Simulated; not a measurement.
Two free-standing sheets computed with a plane-wave code: Zr2CO2 (MXene monolayer, relaxed with r2SCAN, a = 3.301 Å); ZrO2 (1T monolayer, relaxed with r2SCAN, a = 3.266 Å). Levels count from the vacuum; they are Kohn-Sham or hybrid levels of free sheets, without interface dipoles, strain from stacking or quasiparticle shifts. Simulated, non-magnetic, generated structures, which need not be known phases.

```csv
level,Zr2CO2 valence top (eV),Zr2CO2 conduction bottom (eV),ZrO2 valence top (eV),ZrO2 conduction bottom (eV)
PBE,-5.22,-4.25,-7.79,-3.32
r2SCAN,-5.42,-4.18,-8.17,-3.19
HSE06,-5.73,-4.04,-8.92,-2.79
PBE0,-6.07,-3.70,-9.32,-2.42
```

**Question.** Work out the band offsets of the pair with HSE06.

**Answer.** Valence offset: -5.73 − (-8.92) = 3.19 eV, with Zr2CO2 on top. Conduction offset: |-4.04 − (-2.79)| = 1.25 eV, with Zr2CO2 lower.

**Question.** Which type of alignment is that, and where do carriers collect?

**Answer.** Type I: both edges of Zr2CO2 lie inside the gap of ZrO2, so electrons and holes collect in Zr2CO2. All levels in the table give this type.

**Question.** What is the lattice mismatch?

**Answer.** (3.266 − 3.301)/3.301 = -1.1 %, small enough for a commensurate stack with little strain.

**Question.** Do the edges of Zr2CO2 straddle the water redox levels at pH 0, −4.44 and −5.67 eV?

**Answer.** The conduction bottom, -4.04 eV, lies 0.40 eV above H⁺/H₂, and the valence top, -5.73 eV, 0.06 eV below O₂/H₂O: too close to call, since an edge lies within 0.15 eV of a redox level.

Where an edge lies off the special points, it is a point of the mesh or the k point where a search put PBE's edge or least direct gap, reused for the other functionals, whose own edges may lie a little apart; PBE's own value is read along its path and can be a few hundredths of an eV high.

The meshes of the hybrids are coarse, so their gaps aren't converged to the digits shown.

Wall-clock times with 5 atoms in the input, where recorded: PBE band structure, 4.5 s; r2SCAN single point, 8.7 s; PBE relaxation, 26 s; r2SCAN relaxation, 41 s; PBE0 single point, 87 s; HSE06 single point, 93 s. They ran on 4 threads of Arm Neoverse V2. Launch command: `dft run input.yaml --threads 4 --pin off --max-ram 5529MiB --backend cpu --events-out ev --progress --plain --runs-dir out`. The times give a sense of scale, and aren't a controlled comparison. The hosts were shared with other jobs. The program was a development build.
